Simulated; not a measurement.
Is this CuNi structure a true minimum?

It was reached by relaxing an invented guess, and it needn't be the stable form of this composition.

The calculation used an electronic-structure code, DFT PBE, scalar-relativistic, plane waves, PAW. Plane waves to 420 eV, a k mesh through Γ of 24×24×24 on the computed 2-atom cell and Gaussian smearing (0.10 eV); no spin polarisation.

The cell below (2 atoms, space group R-3m (No. 166)) is relaxed within its symmetry.

```xyz
2
Lattice="1.2566 0.7255 4.1359 -1.2566 0.7255 4.1359 0.0000 -1.4510 4.1359" Properties=species:S:1:pos:R:3 pbc="T T T"
Cu    0.0000    0.0000    0.0000
Ni    0.0000    0.0000    6.2039
```

For the test a repeat of it with 4 atoms (edges 2.51, 4.35, 4.38 Å) was strained at random (σ = 1.5 % a component), the atoms were moved at random (σ = 0.15 Å), and all was relaxed again on a coarse 8×6×8 mesh (in the run’s order of axes) with 0.20 eV smearing, with no symmetry imposed.

Trial moments died out on the coarse mesh, so the last step has no spin; another magnetic start might hold.

Problem. Is the structure stable against such a distortion?

Solution. It returns, within 1 meV/atom of the unmoved cell on that mesh and with the same symmetry when read at 0.1 Å (C2/m at 0.01 Å, so small strains and shifts remain). So it is stable against the distortions that fit this cell and that this random move excites. Modes that don't fit the cell aren't tested.

Wall time of the runs, where recorded: PBE single point (4 atoms), 13 s; PBE cell relaxation (3 runs, 2 to 4 atoms), 39 s to 4.6 min each. They ran on one thread of Arm Neoverse V1. The times give a sense of scale, and aren't a controlled comparison. The hosts were shared, so the times are rough. The program was a development build.
